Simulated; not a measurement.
# Pb, hcp: geometry optimisation

Level of theory: DFT, revPBE, plane waves (420 eV) with PAW, scalar-relativistic. (PAW data from PBE, frozen cores regenerated.)

k-point mesh 10×10×6, Fermi-Dirac smearing 0.1 eV, no spin polarisation. Cell and atoms relax.

Starting structure:

```cif
data_structure
_symmetry_space_group_name_H-M 'P 1'
_symmetry_Int_Tables_number 1
_cell_length_a 3.5005
_cell_length_b 3.5005
_cell_length_c 5.7164
_cell_angle_alpha 90.000
_cell_angle_beta 90.000
_cell_angle_gamma 120.000
_cell_volume 60.66
loop_
_atom_site_label
_atom_site_type_symbol
_atom_site_fract_x
_atom_site_fract_y
_atom_site_fract_z
_atom_site_occupancy
Pb1 Pb 0.33333 0.66667 0.25000 1
Pb2 Pb 0.66667 0.33333 0.75000 1
```

Q: The pressure at the start is 3.3 GPa. By how much does the volume change?

A: From 30.33 to 32.81 Å³ per atom, 8.2 %. The final cell has a = 3.589 Å, c = 5.884 Å (c/a = 1.639).

Q: How much energy does the relaxation gain?

A: 23.6 meV per atom.

Path of the relaxation (the plane waves are chosen anew near the end, which can shift the energy a little):

```tsv
step	E − E(final) (meV/atom)	V (Å³/atom)	P (GPa)	max force (eV/Å)
0	23.59	30.331	3.29	0.000
1	0.34	32.874	-0.08	0.000
2	0.31	32.811	-0.01	0.000
3	0.00	32.811	-0.01	0.000
```

Run time: the revPBE relaxation behind this (2 atoms in its input) took 5.7 s of wall time on 2 threads of Intel Xeon Platinum 8488C (Sapphire Rapids). The command was `dft run input.yaml --threads 2 --pin off --max-ram 5120MiB --backend cpu --events-out ev --progress --plain --runs-dir out`. The host was shared, and the program was a development build.
